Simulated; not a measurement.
# Al (hP4 type): a single-point run

Wanted: a converged single-point run for Al (hP4 type), and a check of what comes out. The structure is shown as the input types it.

Program: an electronic-structure code. Level of theory: DFT, PBE, all-electron LAPW, scalar-relativistic. These are calculated values, not measurements.

1 further run of the same task is left out (it didn't finish).

## 1. The structure to begin with

It takes space group P6_3/mmc (No. 194, hexagonal). The conventional cell has a = 4.193 Å, b = 4.193 Å, c = 5.272 Å, α = 90.00°, β = 90.00°, γ = 120.00°. Al (site symmetry -3m) is surrounded by 8 Al at 2.64 to 2.76 Å. Al (site symmetry -6m2) is surrounded by 6 Al at 2.76 Å.

Structure file:

```cif
data_structure
_symmetry_space_group_name_H-M 'P6_3/mmc'
_symmetry_Int_Tables_number 194
_cell_length_a 4.1930
_cell_length_b 4.1930
_cell_length_c 5.2720
_cell_angle_alpha 90.000
_cell_angle_beta 90.000
_cell_angle_gamma 120.000
_cell_volume 80.27
loop_
_atom_site_label
_atom_site_type_symbol
_atom_site_symmetry_multiplicity
_atom_site_Wyckoff_symbol
_atom_site_fract_x
_atom_site_fract_y
_atom_site_fract_z
_atom_site_occupancy
Al1 Al 2 a 0.00000 0.00000 0.00000 1
Al2 Al 2 c 0.33333 0.66667 0.25000 1
```

## 2. The run

The input, input.yaml:

```yaml
crystal:
  lattice:
    - [4.1929766563, 0.0, 0.0]
    - [-2.0964883281, 3.6312243018, 0.0]
    - [0.0, 0.0, 5.27195954]
  atoms:
    - { symbol: Al, position: [0.0, 0.0, 0.0] }
    - { symbol: Al, position: [0.0, 0.0, 0.5] }
    - { symbol: Al, position: [0.3333333333, 0.6666666667, 0.25] }
    - { symbol: Al, position: [0.6666666667, 0.3333333333, 0.75] }
kpoints:
  mp_grid: { grid: [10, 10, 7] }
  band_path:
    path:
      - [0.0, 0.0, 0.0]
      - [0.5, 0.0, 0.0]
      - [0.3333333333, 0.3333333333, 0.0]
      - [0.0, 0.0, 0.0]
      - [0.0, 0.0, 0.5]
      - [0.5, 0.0, 0.5]
      - [0.3333333333, 0.3333333333, 0.5]
      - [0.0, 0.0, 0.5]
      - [0.5, 0.0, 0.5]
    npoints: 14
scf:
  occupations: { method: fermi_dirac, width: 0.05 }
  mixing: { algorithm: anderson, beta: 0.005, ndim: 1 }
  max_iter: 80
hamiltonian:
  xc: pbe
  pseudopotentials: { kind: all_electron, lapw: { basis_error: 0.001 } }
output:
  forces: true
  stress: true
  eigenvalues: true
  populations: true
```

The run is started by

```console
$ dft run input.yaml --threads 1 --pin off --max-ram 3072MiB --backend cpu --events-out ev --progress --plain --runs-dir out
```

**Question.** How will this run end, and is anything wrong with its input?

The program finished normally. That alone doesn't make the input a sound one.

The suspect setting: scf.mixing.algorithm is anderson; scf.mixing.beta is 0.005; scf.mixing.ndim is 1. What could go wrong: mixing too weak. The residual crept for many cycles and then fell at once, which so weak a step can't do by itself: the program changed its mixing. Several mixing settings were changed at once, so this run can't tell how much each is to blame.

The test: delete scf.mixing.algorithm, scf.mixing.beta and scf.mixing.ndim (the default then holds).

Cost: of two timed runs behind this (inputs of 4 atoms), the shorter needed 21 s of wall time and the longer 59 s, on one thread of Arm Neoverse V2. The hosts were shared, and the program was a development build.
